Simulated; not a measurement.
Levels of theory for WGe2P4 (MoSi2N4-type monolayer)

All numbers come from an electronic-structure code. No magnetic order. The prototype was imposed, so other structures may be more stable.

Structure: WGe2P4 as a MoSi2N4-type monolayer, at its r2SCAN minimum. In-plane lattice: a = 3.530 Å, b = 3.530 Å, γ = 120.0°; thickness between the outer nuclei 9.52 Å. W is surrounded by 6 P at 2.46 Å; P is surrounded by 1 Ge at 2.31 Å and 3 W at 2.46 Å; Ge is surrounded by 4 P at 2.30–2.31 Å; P is surrounded by 3 Ge at 2.30 Å.

```yaml
crystal:
  lattice:
    - [3.52963, 0.00000, 0.00000]
    - [-1.76481, 3.05675, 0.00000]
    - [0.00000, 0.00000, 42.57777]
  atoms:
    - { symbol: W, position: [0.00000, 0.00000, 0.30532] }
    - { symbol: P, position: [0.33333, 0.66667, 0.33778] }
    - { symbol: P, position: [0.33333, 0.66667, 0.27287] }
    - { symbol: Ge, position: [0.33333, 0.66667, 0.39203] }
    - { symbol: Ge, position: [0.33333, 0.66667, 0.21862] }
    - { symbol: P, position: [0.66667, 0.33333, 0.41714] }
    - { symbol: P, position: [0.66667, 0.33333, 0.19350] }
```
Two periodic directions, a and b.

Relaxed lattice by functional, symmetry kept:
```
functional   k mesh  a (Å)  thickness (Å)
       PBE  12×12×1  3.549           9.63
    r2SCAN  12×12×1  3.530           9.52
```

Band edges at fixed r2SCAN geometry:
```tsv
level	k mesh	gap (eV)	kind	edges	least direct gap (eV)	rough cost
PBE	12×12×1	0.47	direct	K	0.47	50 core-seconds
PBE+SOC	12×12×1	0.22	direct	K	0.22	6 core-minutes
r2SCAN	12×12×1	0.52	direct	K	0.52	90 core-seconds
HSE06	6×6×1	0.73	direct	K	0.73	40 core-minutes
PBE0	6×6×1	1.29	direct	K	1.29	40 core-minutes
```
PBE, PBE+SOC: smearing of 0.02 eV; the others have fixed occupations.
Wave cutoffs: 420 eV, 500 eV (r2SCAN).
Costs come from shared machines and give only the order; PBE's includes the band path. The runs had 4 threads of AMD EPYC 7R43 64-Core Processor (Zen 3) (shared host).

With HSE06 the gap is 0.73 eV and direct, at K. Spin-orbit coupling changes the PBE gap by -0.246 eV, to 0.22 eV.

r2SCAN covers 22 % of the step from PBE to HSE06, while HSE06 needs about 24 times r2SCAN's rough cost (on a coarser mesh). Spin-orbit coupling moves the least or the direct gap by up to 0.25 eV, so it has to be included where a tenth of an eV counts. All these functionals give a gap of the same kind, direct.

Only the levels marked +SOC include spin-orbit coupling.

For some runs the program warns that the potential is rough where the density is thin, which bears on empty states near the vacuum.
